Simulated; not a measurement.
Method: DFT PBE, scalar-relativistic, plane waves, PAW. Settings: cutoff 420 eV, Γ-centred meshes spaced at most about 0.3 Å⁻¹, and about 0.25 Å⁻¹ or finer for metals (2π included), Gaussian smearing. Cells run with spin keep no moment; the others have no spin polarisation.

Temperature and zero-point effects are left out.

Two forms of IrPt2 were relaxed alike.

A.

```cif
data_structure
_symmetry_space_group_name_H-M 'P-3m1'
_symmetry_Int_Tables_number 164
_cell_length_a 2.7953
_cell_length_b 2.7953
_cell_length_c 6.7642
_cell_angle_alpha 90.000
_cell_angle_beta 90.000
_cell_angle_gamma 120.000
_cell_volume 45.77
loop_
_atom_site_label
_atom_site_type_symbol
_atom_site_symmetry_multiplicity
_atom_site_Wyckoff_symbol
_atom_site_fract_x
_atom_site_fract_y
_atom_site_fract_z
_atom_site_occupancy
Ir1 Ir 1 a 0.00000 0.00000 0.00000 1
Pt1 Pt 2 d 0.33333 0.66667 0.32843 1
```

B.

```cif
data_structure
_symmetry_space_group_name_H-M 'P4/nmm:1'
_symmetry_Int_Tables_number 129
_cell_length_a 2.7699
_cell_length_b 2.7699
_cell_length_c 11.9363
_cell_angle_alpha 90.000
_cell_angle_beta 90.000
_cell_angle_gamma 90.000
_cell_volume 91.58
loop_
_atom_site_label
_atom_site_type_symbol
_atom_site_symmetry_multiplicity
_atom_site_Wyckoff_symbol
_atom_site_fract_x
_atom_site_fract_y
_atom_site_fract_z
_atom_site_occupancy
Ir1 Ir 2 c 0.00000 0.50000 0.92332 1
Pt1 Pt 2 c 0.00000 0.50000 0.58570 1
Pt2 Pt 2 c 0.00000 0.50000 0.24193 1
```

**Question.** Which would you expect to be lower, and how large is the difference?

**Answer.** B is lower, by 54 meV/atom. A has Ir and Pt ordered on fcc sites, space group P-3m1 (No. 164), 15.3 Å³/atom and no gap on its mesh; B has Ir and Pt ordered on fcc sites, space group P4/nmm (No. 129), 15.3 Å³/atom and no gap. Counting all near atoms (those within 1.25 times the shortest distance at each site), A and B both have Ir 12, Pt 12. Both come from invented guesses.

These runs have no spin–orbit coupling, which can matter for Ir and Pt. Cells relaxed within their symmetry can be saddle points.
